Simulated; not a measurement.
Free-standing sheet of LaP, relaxed with PBE+D3(BJ):

```yaml
crystal:
  lattice:
    - [4.09690, 0.00000, 0.00000]
    - [0.00000, 4.09690, 0.00000]
    - [0.00000, 0.00000, 28.00000]
  periodic: [true, true, false]
  atoms:
    - { symbol: La, position: [0.00000, 0.00000, 0.49999] }
    - { symbol: P, position: [0.50000, 0.50000, 0.50001] }
```

All runs: unnamed code, plane waves and PAW. First level: PBE+D3(BJ), scalar-relativistic. Plane waves to 420 eV, a k mesh through Γ of 10×10×1 on the computed 2-atom cell and Gaussian smearing (0.01 eV); no spin polarisation. No periodic images along c.

For this level, the band gap on the sampled k points is 0.08 eV and the least direct gap is 0.08 eV (the gap is direct). The ionisation potential from the Kohn-Sham band edge is 3.32 eV and the electron affinity from the Kohn-Sham band edge is 3.24 eV.

Q: What does r2SCAN give at the same atoms (10×10×1 mesh, 500 eV)?

A: Band gap on the sampled k points 0.30 eV; least direct gap 0.30 eV (the gap is direct); ionisation potential from the Kohn-Sham band edge 3.40 eV; electron affinity from the Kohn-Sham band edge 3.10 eV.

Spin-orbit coupling is left out, which matters for the bands of heavy elements. The sheet is a generated trial structure of the square type, which may not exist. Gaps are read on the k points sampled, so a band crossing between them can be missed.

Wall time of the runs with 2 atoms in the input: r2SCAN single point, 17 s; PBE+D3(BJ) cell relaxation, 40 s. They ran on 2 threads of Arm Neoverse V2. Launch command: `dft run input.yaml --threads 2 --pin off --max-ram 5632MiB --backend cpu --events-out ev --progress --plain --runs-dir out`. The times give a sense of scale, and aren't a controlled comparison. The hosts were shared, so the times are rough. The program was a development build.
